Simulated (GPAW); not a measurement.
# TmGa3Hg3As2N4 (P1) in GPAW: settings compared

Aim: see how the results for TmGa3Hg3As2N4 move with the level of theory and the settings. Levels: PBE, r2SCAN. Tasks: density of states, band structure.

Everything below comes from runs of GPAW 26.7.0. Logs are shortened: lines on timing, memory, paths and dates and some standing lists are left out, and cuts for length are marked. The log counts tension as positive stress, the text compression.

**1. The structure**

The typed cell holds 13 atoms: a = 3.363 Å, b = 8.241 Å, c = 9.982 Å, α = 105.61°, β = 91.80°, γ = 90.18°.

The cell was built by a generator and needn't be a form met in nature.

**2. Density of states, PBE, collinear spin, ferromagnetic start**

run.py reads:

```python
import numpy as np
from ase import Atoms
from ase.dft.bandgap import bandgap
from ase.io import write
from ase.units import GPa
from ase.parallel import parprint
from gpaw import GPAW, PW

atoms = Atoms(['Tm', 'Ga', 'Ga', 'Ga', 'Hg', 'Hg', 'Hg', 'As', 'As', 'N', 'N', 'N', 'N'],
              cell=[[3.36294, 0.00346, 0.02977],
                    [-0.03551, 8.24073, 0.05764],
                    [-0.39593, -2.755, 9.58632]],
              scaled_positions=[[0.29569, 0.82459, 0.68871],
                                [0.28265, 0.21088, 0.5578],
                                [0.77338, 0.85541, 0.45033],
                                [0.77789, 0.45782, 0.49454],
                                [0.61098, 0.75306, 0.19135],
                                [0.27787, 0.25455, 0.19021],
                                [0.8092, 0.40538, 0.86598],
                                [0.29669, 0.15454, 0.9294],
                                [0.32387, 0.68842, 0.9374],
                                [0.79019, 0.31802, 0.62838],
                                [0.78462, 0.69664, 0.57457],
                                [0.27821, 0.97297, 0.52953],
                                [0.26913, 0.35128, 0.40607]],
              pbc=True)
atoms.set_initial_magnetic_moments([2.0, 0.0, 0.0, 0.0, 0.0, 0.0, 0.0, 0.0, 0.0, 0.0, 0.0, 0.0, 0.0])

calc = GPAW(mode=PW(800),
            xc='PBE',
            kpts={'size': (6, 3, 2), 'gamma': True},
            occupations={'name': 'fermi-dirac', 'width': 0.05},
            nbands=83,
            convergence={'density': 1e-05, 'energy': 1e-05},
            maxiter=150,
            txt='gpaw.txt')
atoms.calc = calc
energy = atoms.get_potential_energy()
forces = atoms.get_forces()
stress = atoms.get_stress()
calc.write('gs.gpw')
write('result.traj', atoms)
parprint(f'Energy: {energy:.6f} eV')
parprint('Forces (eV/A):')
parprint(forces.round(4))
parprint('Stress (GPa):', (stress / GPa).round(3))
parprint('Moments:', calc.get_magnetic_moments().round(3))
parprint('Fermi level:', round(calc.get_fermi_level(), 4), 'eV')
parprint(f'Gap: {bandgap(calc)[0]:.4f} eV, direct: {bandgap(calc, direct=True)[0]:.4f} eV')

dense = calc.fixed_density(kpts={'size': (9, 4, 3), 'gamma': True}, update_fermi_level=True,
                           nbands=129, convergence={'bands': 'CBM+6.0', 'eigenstates': 1e-6}, txt='dos.txt')
ef = dense.get_fermi_level()
dos = dense.dos(shift_fermi_level=False)
energies = np.linspace(ef - 14, ef + 6, 401)
spins = [0, 1]
columns = [energies] + [dos.raw_dos(energies, spin=s, width=0.05) for s in spins]
for symbol, l in [('As', 0), ('As', 1), ('As', 2), ('Ga', 0), ('Ga', 1), ('Ga', 2), ('Hg', 0), ('Hg', 1), ('Hg', 2), ('N', 0), ('N', 1), ('Tm', 0), ('Tm', 1), ('Tm', 2), ('Tm', 3)]:
    for s in spins:
        columns.append(sum(dos.raw_pdos(energies, a=a.index, l=l, spin=s, width=0.05)
                           for a in atoms if a.symbol == symbol))
np.savetxt('dos.dat', np.array(columns).T, fmt='%.4f')
parprint('Fermi level on the dense mesh:', round(ef, 4), 'eV')
```

Potentials or basis: GPAW PAW data sets (gpaw-data 1.2.1), pw.

The run is started by

```sh
$ OMP_NUM_THREADS=1 mpirun -n 4 gpaw python run.py
```

gpaw.txt:

```text
__  _  _
 | _ |_)|_||  |
 |__||  | ||/\| - 26.7.0

Input parameters:
  mode=PW(ecut=800.0),
  convergence={'density': 1e-05, 'energy': 1e-05},
  kpts=MonkhorstPack(size=(6, 3, 2), gamma=True),
  maxiter=150,
  nbands=83,
  occupations=Occupations(name='fermi-dirac', width=0.05),
  xc=XC(name='PBE')

Diagonalizing LCAO Hamiltonian
Converting LCAO to pw mode

          As

       As  TmHg
            N  N
                Ga
             NGa
        Ga
         N    Hg

         Hg

Atoms  # Å, Bohr magnetons
|    | symbol |        x |         y |        z |    initial magnetic moments |
|----|--------|----------|-----------|----------|-----------------------------|
|  0 |     Tm | 0.692426 |  4.898851 | 6.658527 | ( 0.0000,  0.0000,  2.0000) |
|  1 |     Ga | 0.722197 |  0.202044 | 5.367819 | ( 0.0000,  0.0000,  0.0000) |
|  2 |     Ga | 2.392156 |  5.811220 | 4.389337 | ( 0.0000,  0.0000,  0.0000) |
|  3 |     Ga | 2.403937 |  2.413005 | 4.790365 | ( 0.0000,  0.0000,  0.0000) |
|  4 |     Hg | 1.952187 |  5.680709 | 1.895938 | ( 0.0000,  0.0000,  0.0000) |
|  5 |     Hg | 0.850111 |  1.574611 | 1.846358 | ( 0.0000,  0.0000,  0.0000) |
|  6 |     Hg | 2.364029 |  0.957652 | 8.349017 | ( 0.0000,  0.0000,  0.0000) |
|  7 |     As | 0.624286 | -1.285948 | 8.927266 | ( 0.0000,  0.0000,  0.0000) |
|  8 |     As | 0.693565 |  3.091667 | 9.035539 | ( 0.0000,  0.0000,  0.0000) |
|  9 |      N | 2.397274 |  0.892264 | 6.065706 | ( 0.0000,  0.0000,  0.0000) |
| 10 |      N | 2.386403 |  4.160597 | 5.571524 | ( 0.0000,  0.0000,  0.0000) |
| 11 |      N | 0.691397 |  6.560091 | 5.140608 | ( 0.0000,  0.0000,  0.0000) |
| 12 |      N | 0.731819 |  1.777012 | 3.920977 | ( 0.0000,  0.0000,  0.0000) |

Unit cell  # Å
| periodic |         x |         y |        z |  lengths |     angles |
|----------|-----------|-----------|----------|----------|------------|
|      yes |  3.362940 |  0.003460 | 0.029770 | 3.363074 | 105.610370 |
|      yes | -0.035510 |  8.240730 | 0.057640 | 8.241008 |  91.801963 |
|      yes | -0.395930 | -2.755000 | 9.586320 | 9.982200 |  90.184382 |

Number of symmetries: 1
Symmetry operations  # r_c * U_cc + t_c -> r_c
|   | kind |            matrix            |
|---|------|------------------------------|
| 0 |  E   |  1, 0, 0,  0, 1, 0,  0, 0, 1 |

BZ-sampling:
  Number of BZ points: 36
  Number of IBZ points: 20

  Monkhorst-Pack size: [6, 3, 2]
  Monkhorst-Pack shift: [0.08333333333333333, 0.0, 0.25]

K-points  # in reciprocal-cell coordinates
|     |                                coordinates |     weight |
|-----|--------------------------------------------|------------|
|   0 | (  0.00000000,   0.00000000,   0.00000000) | 0.02777778 |
|   1 | (  0.00000000,   0.00000000,   0.50000000) | 0.02777778 |
|   2 | (  0.00000000,   0.33333333,   0.00000000) | 0.05555556 |
|   3 | (  0.00000000,   0.33333333,   0.50000000) | 0.05555556 |
|   4 | (  0.16666667,  -0.33333333,   0.00000000) | 0.05555556 |
|   5 | (  0.16666667,  -0.33333333,   0.50000000) | 0.05555556 |
|   6 | (  0.16666667,   0.00000000,   0.00000000) | 0.05555556 |
|   7 | (  0.16666667,   0.00000000,   0.50000000) | 0.05555556 |
|   8 | (  0.16666667,   0.33333333,   0.00000000) | 0.05555556 |
|   9 | (  0.16666667,   0.33333333,   0.50000000) | 0.05555556 |
| ... |                                            |            |
|  19 | (  0.50000000,   0.33333333,   0.50000000) | 0.05555556 |

Plane wave coefficients: 13714
Cutoff: 800.0 eV

Spin-components: 2 (collinear spins)
Bands:           83
Projectors:      71
Spin-degeneracy: 1
Datatype:        complex128

Parallelization:
  kpt:    4
  domain: 1
  band:   1

Density:
  Valence electrons: 116.0
  Components: 2
  Grid points: [24 54 70]
  Charge: 0.0  # |e|

Potential:
  Grid points: [24 54 70]

species:
  Tm:
    name:    Thulium
    Z:       69.0
    valence: 23
    core:    46
    charge:  0.0  # [|e|]
    compensation charges:
      type: gauss
      rc: 0.35  # [Å]
      lmax: 2
    cutoffs:
      filter: 1.17  # [Å]
      core: 1.68  # [Å]
[... 72 lines left out ...]
- Maximum integral of absolute [eigenst]ate change: 4e-08 eV^2 / valence electron
maximum number of iterations: 150

SCF iterations
|iter     | |      energy | eigst |  dens |  magmom |
|---------|-|-------------|-------|-------|---------|
|iter:   1| |  -89.553429 | +0.22 |       |  +1.8225|
|iter:   2| |  -74.277038 | -1.04 | -0.83 |  +1.7358|
|iter:   3| | -188.257445 | +0.40 | -0.90 |  +0.9584|
|iter:   4| |  -59.682194 | +0.83 | -0.63 |  +1.1155|
|iter:   5| |  -58.478603 | -0.70 | -1.18 |  +1.0403|
|iter:   6| |  -56.606896 | -1.53 | -1.21 |  +0.7248|
|iter:   7| |  -56.470638 | -2.59 | -1.34 |  +0.9049|
|iter:   8| |  -56.527711 | -2.45 | -1.53 |  +1.2365|
|iter:   9| |  -56.664635 | -2.42 | -1.68 |  +1.6548|
|iter:  10| |  -56.578709 | -2.81 | -1.83 |  +1.6693|
|iter:  11| |  -56.578672 | -3.47 | -2.09 |  +1.7553|
|iter:  12| |  -56.579253c| -4.02 | -2.44 |  +1.7853|
|iter:  13| |  -56.577842 | -4.76 | -2.73 |  +1.7765|
|iter:  14| |  -56.578375 | -4.74 | -2.94 |  +1.7678|
|iter:  15| |  -56.578628c| -5.03 | -3.08 |  +1.7615|
|iter:  16| |  -56.578871c| -5.46 | -3.35 |  +1.7556|
|iter:  17| |  -56.578961c| -5.60 | -3.42 |  +1.7503|
|iter:  18| |  -56.578888c| -5.90 | -3.59 |  +1.7453|
|iter:  19| |  -56.578886c| -6.63 | -3.95 |  +1.7444|
|iter:  20| |  -56.578920c| -7.00 | -4.07 |  +1.7440|
|iter:  21| |  -56.578868c| -7.20 | -4.13 |  +1.7432|
|iter:  22| |  -56.578914c| -7.49c| -4.30 |  +1.7429|
|iter:  23| |  -56.578902c| -7.66c| -4.49 |  +1.7425|
|iter:  24| |  -56.578906c| -7.56c| -4.82 |  +1.7423|
|iter:  25| |  -56.578902c| -7.89c| -5.00 |  +1.7423|
|iter:  26| |  -56.578902c| -8.27c| -5.17c|  +1.7422|

Converged in 26 steps
Energy contributions relative to reference atoms: (reference = -2256242.378634)

Energy contributions:
  Kinetic:          82.723981
  Coulomb:         -66.986467
  Zero:             -4.937199
  External:          0.000000
  Xc:              -67.316546
  Entropy:          -0.125341
  Spinorbit:         0.000000
  ----------------------------
  Free energy:     -56.641573
  Extrapolated:    -56.578902

dipole moment: (1.700353, 8.367355, 22.151748)  # |e|*Ang

Total magnetic moment: (0.000000, 0.000000, 1.742223)

Local magnetic moments
|        x |        y |         z |
|----------|----------|-----------|
| 0.000000 | 0.000000 |  1.571721 |  # Tm   0
| 0.000000 | 0.000000 |  0.001410 |  # Ga   1
| 0.000000 | 0.000000 |  0.002164 |  # Ga   2
| 0.000000 | 0.000000 |  0.001112 |  # Ga   3
| 0.000000 | 0.000000 |  0.006169 |  # Hg   4
| 0.000000 | 0.000000 |  0.000026 |  # Hg   5
| 0.000000 | 0.000000 |  0.000090 |  # Hg   6
| 0.000000 | 0.000000 | -0.012687 |  # As   7
| 0.000000 | 0.000000 |  0.012569 |  # As   8
| 0.000000 | 0.000000 |  0.004825 |  # N    9
| 0.000000 | 0.000000 |  0.030498 |  # N   10
| 0.000000 | 0.000000 |  0.017205 |  # N   11
| 0.000000 | 0.000000 |  0.003826 |  # N   12

Fermi level: 4.908
Eigenvalues  # (at kpt = [0.000, 0.000, 0.000])
| band index |      eig [eV] | occ [0-1] |      eig [eV] | occ [0-1] |
|------------|---------------|-----------|---------------|-----------|
|          0 |       -58.845 |     1.000 |       -58.845 |     1.000 |
|        ... |               |           |               |           |
|         49 |         3.581 |     1.000 |         3.887 |     1.000 |
|         50 |         3.593 |     1.000 |         4.185 |     1.000 |
|         51 |         3.629 |     1.000 |         4.701 |     0.984 |
|         52 |         3.674 |     1.000 |         4.745 |     0.964 |
|         53 |         3.695 |     1.000 |         4.765 |     0.947 |
|         54 |         3.740 |     1.000 |         4.815 |     0.866 |
[... 8 lines left out ...]
|         63 |         8.030 |     0.000 |         8.063 |     0.000 |
|         64 |         8.339 |     0.000 |         8.362 |     0.000 |
|        ... |               |           |               |           |
|         82 |        14.071 |     0.000 |        14.096 |     0.000 |

No gap
No difference between direct/indirect transitions

Forces  # eV/Ang
|        x |        y |        z |
|----------|----------|----------|
|  0.00959 |  0.16332 |  0.93156 |  # Tm   0
|  0.00574 |  0.10595 | -0.23497 |  # Ga   1
| -0.02592 | -0.09978 | -0.10049 |  # Ga   2
|  0.00795 |  0.22222 | -0.12126 |  # Ga   3
|  0.00841 | -0.02062 |  0.02872 |  # Hg   4
|  0.00048 |  0.01681 |  0.06468 |  # Hg   5
| -0.00195 | -0.02484 | -0.06059 |  # Hg   6
| -0.00208 |  0.00716 |  0.01109 |  # As   7
| -0.01164 | -0.02663 | -0.04576 |  # As   8
| -0.01614 |  0.05014 |  0.66868 |  # N    9
| -0.01607 | -0.12599 | -0.46867 |  # N   10
|  0.04822 | -0.05007 | -0.31989 |  # N   11
| -0.00557 | -0.21849 | -0.35371 |  # N   12

Stress tensor  # eV/Ang^3
|         x |         y |         z |
|-----------|-----------|-----------|
| -0.013828 |  0.000031 | -0.000852 |
|  0.000031 | -0.017111 | -0.002085 |
| -0.000852 | -0.002085 | -0.014112 |

# Writing to gs.gpw (mode='')
```

Run time: 13 min. Hardware: 4 MPI ranks of Intel Xeon 6975P-C (Granite Rapids), shared host; peak memory 1.8 GiB.

What came out:

```
Free energy                          : -56.6416 eV
Pressure                             : 2.4 GPa
Largest force                        : 0.946 eV/Å
Band gap on the k mesh               : none (metal or under the smearing width)
Net moment                           : 1.74 μB per cell
Site moments                         : Tm +1.57; Ga +0.00; Hg +0.01, +0.00; As -0.01, +0.01; N +0.00, +0.03, +0.02 μB
Density of states at the Fermi level : 14.41 states/eV per cell
```

Forces in eV/Å, atoms in the order of the input:
```
Tm   0.010  0.163  0.932
Ga   0.006  0.106 -0.235
Ga  -0.026 -0.100 -0.100
Ga   0.008  0.222 -0.121
Hg   0.008 -0.021  0.029
Hg   0.000  0.017  0.065
Hg  -0.002 -0.025 -0.061
As  -0.002  0.007  0.011
As  -0.012 -0.027 -0.046
N   -0.016  0.050  0.669
N   -0.016 -0.126 -0.469
N    0.048 -0.050 -0.320
N   -0.006 -0.218 -0.354
```

Stress tensor (GPa, compression positive):
```
2.22 0.00 0.14
0.00 2.74 0.33
0.14 0.33 2.26
```

States per cell in windows of 0.5 eV (zero at the Fermi level; states under -8 eV left out):
```
from (eV)    up  down
     -8.0  1.35  1.34
     -7.5  5.06  5.05
     -7.0  7.68  7.68
     -6.5  1.55  1.53
     -6.0  0.80  0.84
     -5.5  1.19  1.17
     -5.0  0.87  0.87
     -4.5  1.29  1.29
     -4.0  0.93  0.89
     -3.5  2.00  2.00
     -3.0  1.95  1.62
     -2.5  2.20  2.12
     -2.0  3.24  2.27
     -1.5  7.04  2.16
     -1.0  2.02  1.80
     -0.5  0.80  5.29
      0.0  0.23  2.22
      0.5  0.36  0.41
      1.0  0.69  0.67
      1.5  0.96  0.95
      2.0  1.08  1.07
      2.5  1.16  1.15
      3.0  1.18  1.20
      3.5  1.24  1.17
      4.0  1.40  1.34
      4.5  1.52  1.55
      5.0  1.72  1.68
      5.5  1.74  1.76
```

Caveat: one-centre terms of the f shell are cut off; the magnetic or orbital state may not be the lowest; without U or exact exchange the f levels are misplaced, which can close gaps and shift moments and volumes.

**3. Band structure, r2SCAN, collinear spin, ferromagnetic start**

run.py: that of step 2 with these lines changed.

```diff
@@ -1,2 +1 @@
-import numpy as np
 from ase import Atoms
@@ -29,3 +28,3 @@
 calc = GPAW(mode=PW(800),
-            xc='PBE',
+            xc='MGGA_X_R2SCAN+MGGA_C_R2SCAN',
             kpts={'size': (6, 3, 2), 'gamma': True},
@@ -50,14 +49,7 @@
 
-dense = calc.fixed_density(kpts={'size': (9, 4, 3), 'gamma': True}, update_fermi_level=True,
-                           nbands=129, convergence={'bands': 'CBM+6.0', 'eigenstates': 1e-6}, txt='dos.txt')
-ef = dense.get_fermi_level()
-dos = dense.dos(shift_fermi_level=False)
-energies = np.linspace(ef - 14, ef + 6, 401)
-spins = [0, 1]
-columns = [energies] + [dos.raw_dos(energies, spin=s, width=0.05) for s in spins]
-for symbol, l in [('As', 0), ('As', 1), ('As', 2), ('Ga', 0), ('Ga', 1), ('Ga', 2), ('Hg', 0), ('Hg', 1), ('Hg', 2), ('N', 0), ('N', 1), ('Tm', 0), ('Tm', 1), ('Tm', 2), ('Tm', 3)]:
-    for s in spins:
-        columns.append(sum(dos.raw_pdos(energies, a=a.index, l=l, spin=s, width=0.05)
-                           for a in atoms if a.symbol == symbol))
-np.savetxt('dos.dat', np.array(columns).T, fmt='%.4f')
-parprint('Fermi level on the dense mesh:', round(ef, 4), 'eV')
+path = atoms.cell.bandpath('XGY,LGZ,NGM,RG', npoints=60, eps=1e-4)
+bs_calc = calc.fixed_density(kpts=path, symmetry='off', nbands=129,
+                             convergence={'bands': 'CBM+6.0', 'eigenstates': 1e-6}, txt='bands.txt')
+bs = bs_calc.band_structure()
+bs.write('bs.json')
+parprint(f'Gap on the path: {bandgap(bs_calc)[0]:.4f} eV')
```

Potentials or basis: GPAW PAW data sets (gpaw-data 1.2.1), pw.

The run is started by

```sh
$ OMP_NUM_THREADS=1 mpirun -n 4 gpaw python run.py
```

Wall time 74 min (4 MPI ranks of Intel Xeon Platinum 8259CL at 2.50GHz (Skylake/Cascade Lake), shared host); peak memory 2.8 GiB.

Results (log left out):

* Free energy: -160.6685 eV
* Pressure: -0.7 GPa
* Largest force: 0.761 eV/Å
* Band gap along the path: none (metal or under the smearing width)
* Net moment: 1.75 μB per cell
* Site moments: Tm +1.65; Ga +0.00, -0.00; Hg +0.00, -0.00; As -0.02, +0.01; N +0.00, +0.03, +0.02 μB

Forces in eV/Å, atoms in the order of the input:
```
Tm   0.014  0.161  0.744
Ga   0.004  0.170 -0.155
Ga  -0.053 -0.120  0.127
Ga   0.004  0.064 -0.001
Hg  -0.012 -0.006  0.124
Hg   0.011  0.039  0.110
Hg   0.003 -0.008 -0.101
As  -0.027  0.128  0.154
As   0.049 -0.156 -0.006
N   -0.012  0.028  0.320
N   -0.006 -0.187 -0.663
N    0.032  0.035 -0.439
N    0.002 -0.156 -0.217
```

Stress tensor (GPa, compression positive):
```
-0.91  0.00  0.01
 0.00 -0.46  0.22
 0.01  0.22 -0.88
```

Levels at the corners of the path, in eV from the Fermi level:
Spin up:
```tsv
point	band 57	band 58	band 59	band 60	band 61	band 62
X	-1.19	-0.76	1.38	1.88	2.24	2.50
Γ	-1.03	-0.60	1.14	1.60	1.74	2.17
Y	-1.37	-1.11	-0.95	0.78	1.22	1.66
L	-1.18	-0.95	-0.90	-0.19	1.41	1.64
Γ	-1.03	-0.60	1.14	1.60	1.74	2.17
Z	-1.53	-1.24	-1.07	0.76	1.25	1.82
N	-1.38	-1.16	-0.99	-0.17	1.43	1.85
Γ	-1.03	-0.60	1.14	1.60	1.74	2.17
M	-0.68	-0.58	1.01	1.61	1.85	2.23
R	-1.21	-0.57	1.58	1.84	2.22	2.39
Γ	-1.03	-0.60	1.14	1.60	1.74	2.17
```
Spin down:
```tsv
point	band 53	band 54	band 55	band 56	band 57	band 58	band 59	band 60	band 61	band 62
X	-0.35	-0.33	-0.20	-0.16	0.03	0.22	1.39	1.85	2.20	2.52
Γ	-0.35	-0.33	-0.20	-0.12	0.09	0.21	1.15	1.61	1.72	2.18
Y	-0.61	-0.30	-0.25	-0.20	-0.19	0.02	0.09	0.79	1.23	1.67
L	-0.62	-0.28	-0.25	-0.24	-0.16	-0.11	0.01	0.11	1.41	1.64
Γ	-0.35	-0.33	-0.20	-0.12	0.09	0.21	1.15	1.61	1.72	2.18
Z	-0.62	-0.30	-0.27	-0.22	-0.17	0.00	0.07	0.77	1.26	1.83
N	-0.63	-0.29	-0.27	-0.24	-0.18	-0.12	-0.02	0.11	1.43	1.86
Γ	-0.35	-0.33	-0.20	-0.12	0.09	0.21	1.15	1.61	1.72	2.18
M	-0.33	-0.29	-0.20	-0.14	0.12	0.22	1.03	1.62	1.83	2.24
R	-0.33	-0.27	-0.20	-0.19	0.12	0.21	1.61	1.83	2.17	2.41
Γ	-0.35	-0.33	-0.20	-0.12	0.09	0.21	1.15	1.61	1.72	2.18
```

Caveat: one-centre terms of the f shell are cut off; the magnetic or orbital state may not be the lowest; the PAW data sets were made with another functional, which shifts forces and pressure a little; spin-orbit coupling is left out, which moves the levels of the heavy elements; without U or exact exchange the f levels are misplaced, which can close gaps and shift moments and volumes. The state reached can hang on the start; a lower one may exist.

**4. For comparison**

An earlier run on the cell as given: functional PBE; potentials or basis GPAW PAW data sets (gpaw-data 1.2.1); cutoff 800 eV; basis pw; k mesh 8 × 4 × 3; occupations fermi-dirac, width 0.05 eV; collinear spin, ferromagnetic start; starting moments [2.0, 0.0, 0.0, 0.0, 0.0, 0.0, 0.0, 0.0, 0.0, 0.0, 0.0, 0.0, 0.0] μB.

- Pressure: 2.3 GPa
- Largest force: 0.918 eV/Å
- Band gap on the k mesh: none (metal or under the smearing width)
- Net moment: 1.80 μB per cell
- Site moments: Tm +1.58; Ga +0.00; Hg +0.01, +0.00; As +0.00, +0.01; N +0.01, +0.03, +0.02, +0.00 μB

**5. Overview**

| task | level | k mesh | k mesh for the DOS | dos width | band path | band points | gap on the mesh (eV) | pressure (GPa) | moment (μB) | largest force (eV/Å) |
| --- | --- | --- | --- | --- | --- | --- | --- | --- | --- | --- |
| density of states | PBE | 6 × 3 × 2 | 9 × 4 × 3 | 0.05 eV | - | - | none | 2.4 | 1.74 | 0.95 |
| band structure | r2SCAN | 6 × 3 × 2 | - | - | XGY,LGZ,NGM,RG | 60 | - | -0.7 | 1.75 | 0.76 |
| single point | PBE | 8 × 4 × 3 | - | - | - | - | none | 2.3 | 1.80 | 0.92 |

Alike in all rows: potentials or basis GPAW PAW data sets (gpaw-data 1.2.1), pw; spin collinear, ferromagnetic start; cell as given; cutoff (eV) 800; smearing fermi-dirac 0.05 eV.

The pressure there spans -0.7 GPa (r2SCAN) to 2.4 GPa (PBE); a positive pressure means that this level wants a larger cell, a negative one a smaller.

Caveats: one-centre terms of the f shell are cut off; the magnetic or orbital state may not be the lowest; without U or exact exchange the f levels are misplaced, which can close gaps and shift moments and volumes; the PAW data sets were made with another functional, which shifts forces and pressure a little (some runs); spin-orbit coupling is left out, which moves the levels of the heavy elements (some runs).

Total energies depend on the potentials used, so only differences within one code and one set of settings carry meaning.
